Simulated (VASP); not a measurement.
GeH:

```
Ge H
1.0
     3.97000    0.00000    0.00000
    -1.98500    3.43812    0.00000
     0.00000    0.00000    5.54000
Ge H
2 2
Direct
  0.33333 0.66667 0.56679
  0.66667 0.33333 0.43321
  0.33333 0.66667 0.84838
  0.66667 0.33333 0.15162
```

Measurements of this composition are mostly on another form, of space group No. 186.

| Item | Value |
| --- | --- |
| Program | VASP 6.6.1 |
| Task | relaxation of cell and atoms |
| Functional | LDA |
| Potentials or basis | VASP PAW LDA potentials, release 64 (Ge_d, H) |
| Cutoff | 600 eV |
| k mesh | 9 × 9 × 6 |
| Occupations | gaussian, width 0.05 eV |
| Spin | no spin polarisation |

At the start: pressure -0.8 GPa; volume 18.90 Å³/atom.

Question: How do energy, volume and symmetry change on relaxing?

Answer: Over 29 steps the energy falls by 14.2 meV/atom and the volume is 16.18 Å³/atom (-14.4 %); space group P-3m1 (No. 164, to 0.05 Å).

Step by step:
| step | energy change (eV) | largest force (eV/Å) | pressure (GPa) | volume (Å³) |
| --- | --- | --- | --- | --- |
| 1 | 0.0000 | 0.1797 | -0.78 | 75.62 |
| 2 | -0.0001 | 0.3601 | 0.30 | 74.61 |
| 3 | -0.0045 | 0.0936 | -0.24 | 75.10 |
| 4 | -0.0059 | 0.0756 | 0.07 | 74.73 |
| 5 | -0.0062 | 0.0766 | 0.03 | 74.62 |
| 6 | -0.0065 | 0.0791 | 0.18 | 74.40 |
| 7 | -0.0077 | 0.0706 | -0.11 | 74.37 |
| 8 | -0.0104 | 0.0978 | -0.25 | 74.26 |
| 9 | -0.0107 | 0.1739 | -0.89 | 74.02 |
| 10 | -0.0114 | 0.1311 | -0.69 | 74.14 |
| 11 | -0.0119 | 0.1236 | -0.58 | 74.04 |
| 12 | -0.0134 | 0.0982 | -0.63 | 73.73 |
| 13 | -0.0159 | 0.1327 | -0.63 | 73.11 |
| 14 | -0.0190 | 0.2655 | -0.42 | 71.87 |
| 15 | -0.0136 | 0.5810 | 0.33 | 69.33 |
| 16 | -0.0180 | 0.3884 | -0.23 | 71.00 |
| 17 | -0.0186 | 0.3861 | -0.11 | 70.88 |
| 18 | -0.0204 | 0.3801 | -0.13 | 70.55 |
| 19 | -0.0238 | 0.3707 | -0.11 | 69.87 |
| 20 | -0.0292 | 0.3622 | -0.11 | 68.51 |
| 21 | -0.0336 | 0.3871 | 0.35 | 65.78 |
| 22 | -0.0394 | 0.2534 | 0.01 | 65.74 |
| 23 | -0.0445 | 0.3301 | -0.36 | 65.67 |
| 24 | -0.0475 | 0.2856 | -0.37 | 65.56 |
| 25 | -0.0540 | 0.1493 | -0.30 | 65.24 |
| 26 | -0.0554 | 0.1398 | -0.16 | 64.59 |
| 27 | -0.0567 | 0.0166 | -0.20 | 64.86 |
| 28 | -0.0567 | 0.0255 | -0.15 | 64.84 |
| 29 | -0.0568 | 0.0102 | 0.00 | 64.74 |

Final structure:
```
Ge H
1.0
     3.98656    0.00000    0.00000
    -1.99328    3.45246    0.00000
     0.00000    0.00000    4.70376
Ge H
2 2
Direct
  0.33333 0.66667 0.57691
  0.66667 0.33333 0.42309
  0.33333 0.66667 0.90545
  0.66667 0.33333 0.09455
```

Time and hardware: the LDA cell relaxation behind this (4 atoms in its input) needed 35 min (wall time) on one MPI rank of AMD EPYC 7R43 (Zen 3). The command was `mpirun -np 1 vasp_std > vasp.out`. The host was shared, so the time is rough.
